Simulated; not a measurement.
# Dielectric response of BaTiO3 (001), TiO2 faces films, part 4 of 6

How well do thin perovskite BaTiO3 (001), TiO2 faces films screen a perpendicular field?

Plane-wave DFT, PBEsol, built-in PAW.

So far. Step 16 (The relaxed film, single point, 23 atoms, units 4): The gap is 0.74 eV, with the valence edge 5.58 eV and the conduction edge 4.84 eV under the upper vacuum level. Step 17 (Atoms held, 23 atoms, units 4, field 0.05 V/Å): The dipole is 0.0676 e·Å, and the gap on the mesh 0.678 eV.

**18. Atoms held, 23 atoms, units 4, field -0.05 V/Å**

File input.yaml:

```yaml
crystal:
  lattice:
    - [4.0, 0.0, 0.0]
    - [0.0, 4.0, 0.0]
    - [0.0, 0.0, 34.0]
  atoms:
    - { symbol: Ti, position: [0.5, 0.5, 0.2712619143] }
    - { symbol: O, position: [0.0, 0.5, 0.2682522984] }
    - { symbol: O, position: [0.5, 0.0, 0.2682522984] }
    - { symbol: Ba, position: [0.0, 0.0, 0.3226416789] }
    - { symbol: O, position: [0.5, 0.5, 0.3255288673] }
    - { symbol: Ti, position: [0.5, 0.5, 0.3846020987] }
    - { symbol: O, position: [0.0, 0.5, 0.3840789705] }
    - { symbol: O, position: [0.5, 0.0, 0.3840789705] }
    - { symbol: Ba, position: [0.0, 0.0, 0.441475494] }
    - { symbol: O, position: [0.5, 0.5, 0.441892165] }
    - { symbol: Ti, position: [0.5, 0.5, 0.5000000005] }
    - { symbol: O, position: [0.0, 0.5, 0.5000000005] }
    - { symbol: O, position: [0.5, 0.0, 0.5000000005] }
    - { symbol: Ba, position: [0.0, 0.0, 0.5585245058] }
    - { symbol: O, position: [0.5, 0.5, 0.5581078359] }
    - { symbol: Ti, position: [0.5, 0.5, 0.6153979028] }
    - { symbol: O, position: [0.0, 0.5, 0.6159210295] }
    - { symbol: O, position: [0.5, 0.0, 0.6159210295] }
    - { symbol: Ba, position: [0.0, 0.0, 0.6773583167] }
    - { symbol: O, position: [0.5, 0.5, 0.6744711336] }
    - { symbol: Ti, position: [0.5, 0.5, 0.7287380865] }
    - { symbol: O, position: [0.0, 0.5, 0.7317477011] }
    - { symbol: O, position: [0.5, 0.0, 0.7317477011] }
kpoints:
  mp_grid: { grid: [8, 8, 1] }
hamiltonian:
  xc: pbesol
scf:
  occupations: { method: fixed }
  convergence: { dr2_threshold: 1.0e-10 }
efield:
  axis: 3
  dipole_correction: true
  ramp_position: 0.97
  ramp_width: 0.06
  amplitude: -0.05
output:
  write_potential: true
  write_density: true
  volumetric_format: npy
```

Run with:

```console
dft run input.yaml --threads 16 --pin off --max-ram 32768MiB --backend cpu --events-out ev --progress --plain --runs-dir out
```

Numbers of over 12 decimals in the logs are rounded to 6 here.

The log of the run:

```text
[...]
Crystal: 23 atoms, lattice volume = 544.000 Å³
Basis set: ecut = 420 eV, 10633 PW (Γ)
Bands: 115, of which v1, the nominal top of the filled ones, is band 92 counted from 1 (91 counted from 0)
Symmetry: 8 space group operations
k-points: 15 of 64
[...]
k-point 0: bands = [... 88 lower, 2.4048, 2.4048, 2.5220, 2.5220, 3.8179, 3.9233, 3.9240, 3.9240, ... 19 higher]
  k-point 1: bands = [... 88 lower, 2.1788, 2.1825, 2.2955, 2.2991, 3.9350, 4.1320, 4.2168, 4.2303, ... 19 higher]
  k-point 2: bands = [... 88 lower, 1.7711, 1.8806, 1.9658, 2.0799, 3.9733, 4.4635, 4.7880, 4.8275, ... 19 higher]
  k-point 14: bands = [... 88 lower, 2.1205, 2.1783, 3.0211, 3.1397, 5.6469, 5.6469, 5.8787, 5.8787, ... 19 higher]
[key lines of the parts left out:]
SCF converged after 18 iterations
Free energy (F): -43707.159765 eV
Fermi energy:    3.139732 eV
Dipole field:    D = -0.022492 V/Å  (p = -0.067619 e·Å, saw-weighted, corrected)
```

Wall time 17 s (16 threads of Arm Neoverse V2, shared host); peak memory 4 GiB; 4.5 min of CPU time.

The dipole is -0.0676 e·Å, and the gap on the mesh 0.678 eV.

**19. Response with the atoms held, 23 atoms, units 4**

This step: plane-wave DFT, PBEsol, built-in PAW; response to a field along the normal, atoms held.

Local field over the applied field, running mean. From the potentials at -0.05 and 0.05 V/Å; running mean over 4.0 Å, taken twice. Local field over applied field against z:

z (Å), local field over applied field and a bar from the least value:
```
        5      0.962 ##############################
        6      0.885 ###########################
        7      0.752 ######################
        8      0.574 ################
        9      0.395 #########
       10      0.263 ####
       11      0.186 #
       12      0.158 
       13      0.154 
       14      0.153 
       15      0.151 
       16      0.149 
       17      0.149 
       18      0.149 
       19      0.151 
       20      0.153 
       21      0.154 
       22      0.158 
       23      0.186 #
       24      0.263 ####
       25      0.395 #########
       26      0.574 ################
       27      0.752 ######################
       28      0.885 ###########################
       29      0.962 ##############################
```

The induced dipole is that of a conductor 15.29 Å thick.

**20. Relaxing in the field, 23 atoms, units 4, field 0.03 V/Å**

This step: plane-wave DFT, PBEsol, built-in PAW.

The same pair of relaxations in the field for this thickness.

input.yaml: that of step 18 with these lines changed.

```diff
@@ -41,3 +41,6 @@
   ramp_width: 0.06
-  amplitude: -0.05
+  amplitude: 0.03
+relax:
+  f_tol: 0.0006
+  max_steps: 70
 output:
```

The log of the run:

```text
[...]
Crystal: 23 atoms, lattice volume = 544.000 Å³
Basis set: ecut = 420 eV, 10633 PW (Γ), exchange–correlation on 54×54×480 points (8 copies of the dense FFT grid, shifted against one another)
Bands: 115, of which v1, the nominal top of the filled ones, is band 92 counted from 1 (91 counted from 0)
Symmetry: 8 space group operations
k-points: 15 of 64
[...]
- { symbol: Ba, position: [0, 0.0, 0.558535] }
    - { symbol: O, position: [0.5, 0.5, 0.558098] }
    - { symbol: Ti, position: [0.5, 0.5, 0.615425] }
    - { symbol: O, position: [0, 0.5, 0.615918] }
    - { symbol: O, position: [0.5, 0.0, 0.615918] }
    - { symbol: Ba, position: [0, 0.0, 0.677366] }
    - { symbol: O, position: [0.5, 0.5, 0.674460] }
    - { symbol: Ti, position: [0.5, 0.5, 0.728749] }
    - { symbol: O, position: [0, 0.5, 0.731719] }
    - { symbol: O, position: [0.5, 0.0, 0.731719] }
[key lines of the parts left out:]
SCF converged after 6 iterations
Free energy (F): -43707.157840 eV
Fermi energy:    3.081164 eV
Dipole field:    D = 0.015914 V/Å  (p = 0.047842 e·Å, saw-weighted, corrected)
```

It took 59 s on 16 threads; peak memory 4.3 GiB; 15 min of CPU time.

No atom moved by 0.005 Å in the relaxation.

The relaxation took 7 steps and lowered the energy by 1.1e-4 eV; the largest force on the free atoms ends at 4.1e-4 eV/Å.

The dipole is 0.0478 e·Å, and the gap on the mesh 0.738 eV.

**21. Relaxing in the field, 23 atoms, units 4, field -0.03 V/Å**

The opposite sign, again from the field-free geometry; the difference of the two cancels what relaxes without a field.

input.yaml: that of step 20 with these lines changed.

```diff
@@ -41,3 +41,3 @@
   ramp_width: 0.06
-  amplitude: 0.03
+  amplitude: -0.03
 relax:
```

The log of the run:

```text
[...]
Crystal: 23 atoms, lattice volume = 544.000 Å³
Basis set: ecut = 420 eV, 10633 PW (Γ), exchange–correlation on 54×54×480 points (8 copies of the dense FFT grid, shifted against one another)
Bands: 115, of which v1, the nominal top of the filled ones, is band 92 counted from 1 (91 counted from 0)
Symmetry: 8 space group operations
k-points: 15 of 64
[...]
- { symbol: Ba, position: [0, 0.0, 0.558510] }
    - { symbol: O, position: [0.5, 0.5, 0.558115] }
    - { symbol: Ti, position: [0.5, 0.5, 0.615368] }
    - { symbol: O, position: [0, 0.5, 0.615927] }
    - { symbol: O, position: [0.5, 0.0, 0.615927] }
    - { symbol: Ba, position: [0, 0.0, 0.677350] }
    - { symbol: O, position: [0.5, 0.5, 0.674480] }
    - { symbol: Ti, position: [0.5, 0.5, 0.728723] }
    - { symbol: O, position: [0, 0.5, 0.731767] }
    - { symbol: O, position: [0.5, 0.0, 0.731767] }
[key lines of the parts left out:]
SCF converged after 9 iterations
Free energy (F): -43707.157840 eV
Fermi energy:    3.080979 eV
Dipole field:    D = -0.015901 V/Å  (p = -0.047805 e·Å, saw-weighted, corrected)
```

Run time: 52 s. Hardware: 16 threads; peak memory 4.3 GiB; 13 min of CPU time.

Hardly anything moved in the relaxation; the energy changed by under 0.2 meV an atom.

The relaxation took 6 steps and lowered the energy by 1.1e-4 eV; the largest force on the free atoms ends at 5.6e-4 eV/Å.

The dipole is -0.0478 e·Å, and the gap on the mesh 0.738 eV.

**22. Response with the atoms relaxed, 23 atoms, units 4**

This step: plane-wave DFT, PBEsol, built-in PAW; response to a field along the normal, atoms relaxed.

Local field over the applied field, running mean. From the potentials at -0.03 and 0.03 V/Å; running mean over 4.0 Å, taken twice. Table of local field over applied field by z:

```
z (Å)  local field over applied field
  4.5                           0.913
  5.0                           0.949
  5.5                           0.915
  6.0                           0.865
  6.5                           0.793
  7.0                           0.705
  7.5                           0.605
  8.0                           0.496
  8.5                           0.393
  9.0                           0.311
  9.5                           0.218
 10.0                           0.134
 10.5                          0.0819
 11.0                          0.0477
 11.5                          0.0249
 12.0                          0.0126
 12.5                         0.00305
 13.0                        -0.00888
 13.5                        -0.00800
 14.0                        -0.00104
 14.5                        -0.00284
 15.0                        -0.00568
 15.5                        -0.00681
 16.0                        -0.00676
 16.5                        -0.00985
 17.0                         -0.0131
 17.5                         -0.0101
 18.0                        -0.00734
 18.5                        -0.00783
 19.0                        -0.00686
 19.5                        -0.00388
 20.0                        -0.00165
 20.5                        -0.00826
 21.0                        -0.00898
 21.5                         0.00300
 22.0                          0.0126
 22.5                          0.0250
 23.0                          0.0478
 23.5                          0.0820
 24.0                           0.134
 24.5                           0.218
 25.0                           0.311
 25.5                           0.393
 26.0                           0.496
 26.5                           0.605
 27.0                           0.706
 27.5                           0.793
 28.0                           0.865
 28.5                           0.915
 29.0                           0.949
 29.5                           0.913
```

The induced dipole is that of a conductor 18.03 Å thick.

**23. Relaxing the film, 28 atoms, units 5**

This step: plane-wave DFT, PBEsol, built-in PAW.

System of this step: BaTiO3 (001), TiO2 faces, 5 units. The cell holds 28 atoms: 6 Ti, 17 O and 5 Ba. Cell: a = 4.000 Å, b = 4.000 Å, c = 38.000 Å, α = 90.0°, β = 90.0°, γ = 90.0°. It derives from BaTiO3 (perovskite BaTiO3). Vacuum lies along c.

The next thickness, treated alike, so that differences show the interior and the faces cancel.

File input.yaml:

```yaml
crystal:
  lattice:
    - [4.0, 0.0, 0.0]
    - [0.0, 4.0, 0.0]
    - [0.0, 0.0, 38.0]
  atoms:
    - { symbol: Ti, position: [0.5, 0.5, 0.2368421053] }
    - { symbol: O, position: [0.0, 0.5, 0.2368421053] }
    - { symbol: O, position: [0.5, 0.0, 0.2368421053] }
    - { symbol: Ba, position: [0.0, 0.0, 0.2894736842] }
    - { symbol: O, position: [0.5, 0.5, 0.2894736842] }
    - { symbol: Ti, position: [0.5, 0.5, 0.3421052632] }
    - { symbol: O, position: [0.0, 0.5, 0.3421052632] }
    - { symbol: O, position: [0.5, 0.0, 0.3421052632] }
    - { symbol: Ba, position: [0.0, 0.0, 0.3947368421] }
    - { symbol: O, position: [0.5, 0.5, 0.3947368421] }
    - { symbol: Ti, position: [0.5, 0.5, 0.4473684211] }
    - { symbol: O, position: [0.0, 0.5, 0.4473684211] }
    - { symbol: O, position: [0.5, 0.0, 0.4473684211] }
    - { symbol: Ba, position: [0.0, 0.0, 0.5] }
    - { symbol: O, position: [0.5, 0.5, 0.5] }
    - { symbol: Ti, position: [0.5, 0.5, 0.5526315789] }
    - { symbol: O, position: [0.0, 0.5, 0.5526315789] }
    - { symbol: O, position: [0.5, 0.0, 0.5526315789] }
    - { symbol: Ba, position: [0.0, 0.0, 0.6052631579] }
    - { symbol: O, position: [0.5, 0.5, 0.6052631579] }
    - { symbol: Ti, position: [0.5, 0.5, 0.6578947368] }
    - { symbol: O, position: [0.0, 0.5, 0.6578947368] }
    - { symbol: O, position: [0.5, 0.0, 0.6578947368] }
    - { symbol: Ba, position: [0.0, 0.0, 0.7105263158] }
    - { symbol: O, position: [0.5, 0.5, 0.7105263158] }
    - { symbol: Ti, position: [0.5, 0.5, 0.7631578947] }
    - { symbol: O, position: [0.0, 0.5, 0.7631578947] }
    - { symbol: O, position: [0.5, 0.0, 0.7631578947] }
kpoints:
  mp_grid: { grid: [8, 8, 1] }
hamiltonian:
  xc: pbesol
scf:
  occupations: { method: fixed }
  convergence: { dr2_threshold: 1.0e-09 }
efield:
  axis: 3
  dipole_correction: true
  ramp_position: 0.97
  ramp_width: 0.06
relax:
  f_tol: 0.003
  max_steps: 100
output:
  write_potential: true
  write_density: true
  volumetric_format: npy
```

The log of the run:

```text
[...]
Crystal: 28 atoms, lattice volume = 608.000 Å³
Basis set: ecut = 420 eV, 11895 PW (Γ), exchange–correlation on 54×54×512 points (8 copies of the dense FFT grid, shifted against one another)
Bands: 140, of which v1, the nominal top of the filled ones, is band 112 counted from 1 (111 counted from 0)
Symmetry: 8 space group operations
k-points: 15 of 64
[...]
- { symbol: Ba, position: [0, 0.0, 0.604406] }
[...]
- { symbol: Ti, position: [0.5, 0.5, 0.655195] }
[...]
- { symbol: O, position: [0.5, 0.0, 0.655681] }
    - { symbol: Ba, position: [0, 0.0, 0.710669] }
    - { symbol: O, position: [0.5, 0.5, 0.708073] }
    - { symbol: Ti, position: [0.5, 0.5, 0.756624] }
    - { symbol: O, position: [0, 0.5, 0.759320] }
    - { symbol: O, position: [0.5, 0.0, 0.759320] }
[key lines of the parts left out:]
SCF converged after 10 iterations
Free energy (F): -53734.613238 eV
Fermi energy:    3.944147 eV
Dipole field:    D = -0.000000 V/Å  (p = -0.000000 e·Å, saw-weighted, corrected)
Work function:   Φ+ = 5.5847 eV   Φ− = 5.5848 eV
```

Elapsed: 99 s, on 16 threads; peak memory 5.7 GiB.

Relaxation path:

| step | energy less that of the first step (eV) | largest force component (eV/Å) |
| --- | --- | --- |
| 1 | 0.0000 | 2.5397 |
| 2 | -0.1855 | 2.2586 |
| 3 | 0.1167 | 4.6823 |
| 4 | -0.4807 | 0.2310 |
| 5 | -0.5099 | 0.0867 |
| 6 | -0.5129 | 0.0042 |
| 7 | -0.5130 | 0.0012 |

Relaxation step 3 was tried and not accepted.

Forces are held to the 8 operations that the run works with; a distortion that breaks them can't arise in this run.

The atoms that moved most (Å):

```csv
atom,dx,dy,dz,length
Ti26,0.000,0.000,-0.248,0.248
Ti1,0.000,0.000,0.248,0.248
O3,0.000,0.000,0.146,0.146
O2,0.000,0.000,0.146,0.146
O27,0.000,0.000,-0.146,0.146
O28,0.000,0.000,-0.146,0.146
Ti21,0.000,0.000,-0.103,0.103
Ti6,0.000,0.000,0.103,0.103
```

The relaxation took 7 steps and lowered the energy by 0.51 eV; the largest force on the free atoms ends at 0.0012 eV/Å.

The gap is 0.69 eV, with the valence edge 5.58 eV and the conduction edge 4.89 eV under the upper vacuum level.

**24. Single point on the relaxed film, 28 atoms, units 5**

The next thickness, treated alike, so that differences show the interior and the faces cancel.

File input.yaml:

```yaml
crystal:
  lattice:
    - [4.0, 0.0, 0.0]
    - [0.0, 4.0, 0.0]
    - [0.0, 0.0, 38.0]
  atoms:
    - { symbol: Ti, position: [0.5, 0.5, 0.243376014] }
    - { symbol: O, position: [0.0, 0.5, 0.2406796234] }
    - { symbol: O, position: [0.5, 0.0, 0.2406796234] }
    - { symbol: Ba, position: [0.0, 0.0, 0.2893307822] }
    - { symbol: O, position: [0.5, 0.5, 0.2919274646] }
    - { symbol: Ti, position: [0.5, 0.5, 0.3448045028] }
    - { symbol: O, position: [0.0, 0.5, 0.3443190112] }
    - { symbol: O, position: [0.5, 0.0, 0.3443190112] }
    - { symbol: Ba, position: [0.0, 0.0, 0.3955935573] }
    - { symbol: O, position: [0.5, 0.5, 0.3960392413] }
    - { symbol: Ti, position: [0.5, 0.5, 0.4481459013] }
    - { symbol: O, position: [0.0, 0.5, 0.4480664759] }
    - { symbol: O, position: [0.5, 0.0, 0.4480664759] }
    - { symbol: Ba, position: [0.0, 0.0, 0.5000000006] }
    - { symbol: O, position: [0.5, 0.5, 0.5000000002] }
    - { symbol: Ti, position: [0.5, 0.5, 0.5518540981] }
    - { symbol: O, position: [0.0, 0.5, 0.5519335243] }
    - { symbol: O, position: [0.5, 0.0, 0.5519335243] }
    - { symbol: Ba, position: [0.0, 0.0, 0.6044064433] }
    - { symbol: O, position: [0.5, 0.5, 0.6039607585] }
    - { symbol: Ti, position: [0.5, 0.5, 0.6551954958] }
    - { symbol: O, position: [0.0, 0.5, 0.6556809882] }
    - { symbol: O, position: [0.5, 0.0, 0.6556809882] }
    - { symbol: Ba, position: [0.0, 0.0, 0.7106692199] }
    - { symbol: O, position: [0.5, 0.5, 0.7080725341] }
    - { symbol: Ti, position: [0.5, 0.5, 0.7566239852] }
    - { symbol: O, position: [0.0, 0.5, 0.7593203774] }
    - { symbol: O, position: [0.5, 0.0, 0.7593203774] }
kpoints:
  mp_grid: { grid: [8, 8, 1] }
hamiltonian:
  xc: pbesol
scf:
  occupations: { method: fixed }
  convergence: { dr2_threshold: 1.0e-09 }
efield:
  axis: 3
  dipole_correction: true
  ramp_position: 0.97
  ramp_width: 0.06
output:
  eigenvalues: true
  write_potential: true
  write_density: true
  volumetric_format: npy
```

The log of the run:

```text
[...]
Crystal: 28 atoms, lattice volume = 608.000 Å³
Basis set: ecut = 420 eV, 11895 PW (Γ)
Bands: 140, of which v1, the nominal top of the filled ones, is band 112 counted from 1 (111 counted from 0)
Symmetry: 8 space group operations
k-points: 15 of 64
[...]
k-point 0: bands = [... 108 lower, 3.3272, 3.3272, 3.3274, 3.3274, 4.6382, 4.7066, 4.7368, 4.7368, ... 24 higher]
  k-point 1: bands = [... 108 lower, 3.1010, 3.1012, 3.1043, 3.1053, 4.7499, 4.9517, 5.0112, 5.0349, ... 24 higher]
  k-point 2: bands = [... 108 lower, 2.6859, 2.6880, 2.8862, 2.8873, 4.7905, 5.1543, 5.5851, 5.6133, ... 24 higher]
  k-point 14: bands = [... 108 lower, 3.0060, 3.0062, 3.9441, 3.9442, 6.4724, 6.4724, 6.6415, 6.6415, ... 24 higher]
[key lines of the parts left out:]
SCF converged after 14 iterations
Free energy (F): -53734.614333 eV
Fermi energy:    3.944189 eV
Dipole field:    D = 0.000000 V/Å  (p = 0.000001 e·Å, saw-weighted, corrected)
Work function:   Φ+ = 5.5847 eV   Φ− = 5.5847 eV
```

The job ended after 20 s (16 threads; peak memory 5.3 GiB; 5.3 min of CPU time).

The gap is 0.69 eV, with the valence edge 5.58 eV and the conduction edge 4.89 eV under the upper vacuum level.

**25. Atoms held, 28 atoms, units 5, field 0.05 V/Å**

input.yaml: that of step 24 with these lines changed.

```diff
@@ -40,3 +40,3 @@
   occupations: { method: fixed }
-  convergence: { dr2_threshold: 1.0e-09 }
+  convergence: { dr2_threshold: 1.0e-10 }
 efield:
@@ -46,4 +46,4 @@
   ramp_width: 0.06
+  amplitude: 0.05
 output:
-  eigenvalues: true
   write_potential: true
```

The log of the run:

```text
[...]
Crystal: 28 atoms, lattice volume = 608.000 Å³
Basis set: ecut = 420 eV, 11895 PW (Γ)
Bands: 140, of which v1, the nominal top of the filled ones, is band 112 counted from 1 (111 counted from 0)
Symmetry: 8 space group operations
k-points: 15 of 64
[...]
k-point 0: bands = [... 108 lower, 3.2540, 3.2540, 3.4005, 3.4005, 4.6340, 4.7086, 4.7341, 4.7341, ... 24 higher]
  k-point 1: bands = [... 108 lower, 3.0281, 3.0319, 3.1740, 3.1776, 4.7471, 4.9475, 5.0142, 5.0314, ... 24 higher]
  k-point 2: bands = [... 108 lower, 2.6498, 2.7591, 2.8151, 2.9584, 4.7877, 5.1547, 5.5829, 5.6117, ... 24 higher]
  k-point 14: bands = [... 108 lower, 2.9626, 3.0496, 3.8701, 4.0180, 6.4682, 6.4682, 6.6410, 6.6410, ... 24 higher]
[key lines of the parts left out:]
SCF converged after 18 iterations
Free energy (F): -53734.616396 eV
Fermi energy:    4.017977 eV
Dipole field:    D = 0.024553 V/Å  (p = 0.082500 e·Å, saw-weighted, corrected)
```

The job ended after 24 s (16 threads; peak memory 5.3 GiB; 6.2 min of CPU time).

The dipole is 0.0825 e·Å, and the gap on the mesh 0.616 eV.

**26. Atoms held, 28 atoms, units 5, field -0.05 V/Å**

input.yaml: that of step 25 with these lines changed.

```diff
@@ -46,3 +46,3 @@
   ramp_width: 0.06
-  amplitude: 0.05
+  amplitude: -0.05
 output:
```

The log of the run:

```text
[...]
Crystal: 28 atoms, lattice volume = 608.000 Å³
Basis set: ecut = 420 eV, 11895 PW (Γ)
Bands: 140, of which v1, the nominal top of the filled ones, is band 112 counted from 1 (111 counted from 0)
Symmetry: 8 space group operations
k-points: 15 of 64
[...]
k-point 0: bands = [... 108 lower, 3.2540, 3.2540, 3.4005, 3.4005, 4.6340, 4.7086, 4.7341, 4.7341, ... 24 higher]
  k-point 1: bands = [... 108 lower, 3.0281, 3.0319, 3.1740, 3.1776, 4.7471, 4.9475, 5.0142, 5.0314, ... 24 higher]
  k-point 2: bands = [... 108 lower, 2.6498, 2.7591, 2.8151, 2.9584, 4.7877, 5.1547, 5.5829, 5.6117, ... 24 higher]
  k-point 14: bands = [... 108 lower, 2.9626, 3.0496, 3.8701, 4.0180, 6.4682, 6.4682, 6.6410, 6.6410, ... 24 higher]
[key lines of the parts left out:]
SCF converged after 18 iterations
Free energy (F): -53734.616396 eV
Fermi energy:    4.017978 eV
Dipole field:    D = -0.024553 V/Å  (p = -0.082500 e·Å, saw-weighted, corrected)
```

The job ended after 24 s (16 threads; peak memory 5.3 GiB).

The dipole is -0.0825 e·Å, and the gap on the mesh 0.616 eV.

[end of part 4 of 6]

[Logs are printed without paths, hosts, clocks, repeated set-up lines and the standing remarks that a program may print on its own settings, such as how far it seeks lower states.]

[Hosts, paths, dates, database ids (printed as entryN), source tags and the programs' standing remarks are cut or masked in the printed files.]

[Maps of the electrostatic potential energy from the program leave out the sawtooth potential of an applied field or a dipole correction, so their vacuum need not be flat; planar profiles and work functions include it.]
